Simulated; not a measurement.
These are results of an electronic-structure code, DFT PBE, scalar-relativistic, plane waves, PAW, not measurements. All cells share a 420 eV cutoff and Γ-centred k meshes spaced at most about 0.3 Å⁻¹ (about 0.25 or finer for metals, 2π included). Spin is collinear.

These are static total energies at zero pressure.

Two relaxed structures of TaCoS₃:

A. (parallel moments up to 1.6 μB, small opposite ones on other atoms)

```yaml
crystal:
  lattice:
    - [5.16389, 0.00000, 0.00000]
    - [-2.58194, 4.47206, 0.00000]
    - [0.00000, 0.00000, 4.84168]
  atoms:
    - { symbol: Ta, position: [0.00000, 0.00000, 0.50000] }
    - { symbol: Co, position: [0.00000, 0.00000, 0.00000] }
    - { symbol: S, position: [0.50000, 0.00000, 0.50000] }
    - { symbol: S, position: [0.00000, 0.50000, 0.50000] }
    - { symbol: S, position: [0.50000, 0.50000, 0.50000] }
```

B. (parallel moments up to 2.4 μB)

```yaml
crystal:
  lattice:
    - [4.77987, 0.00000, 0.00000]
    - [0.00000, 4.77987, 0.00000]
    - [0.00000, 0.00000, 4.77987]
  atoms:
    - { symbol: Ta, position: [0.00000, 0.00000, 0.00000] }
    - { symbol: Co, position: [0.50000, 0.50000, 0.50000] }
    - { symbol: S, position: [0.50000, 0.00000, 0.00000] }
    - { symbol: S, position: [0.00000, 0.50000, 0.00000] }
    - { symbol: S, position: [0.00000, 0.00000, 0.50000] }
```

Problem. Which form is favoured at zero pressure, and by what margin per atom?

Solution. B is lower, by 0.50 eV/atom. A has space group P6/mmm (No. 191), 22.4 Å³/atom and no gap on its mesh; B has the cubic perovskite type, space group Pm-3m (No. 221), 21.8 Å³/atom and no gap. Counting S atoms around Co and Ta (those within 1.25 times the shortest such distance or 1.15 times the sum of covalent radii; the shortest distance is added where it is long for a bond), A has Ta 6, Co 12 from 3.5 Å and B has Ta 6, Co 12 from 3.4 Å. Even the lower one lies +0.23 eV/atom against the reference forms of the elements (uncorrected), so neither is stable at this level. Both come from invented guesses. The two hold different spin states, and a Hubbard U can change their order.

Spin–orbit coupling, which can matter for Ta, is left out. No Hubbard U is applied to the 3d shell of Co. Another magnetic order may lie lower. Cells relaxed within their symmetry can be saddle points.
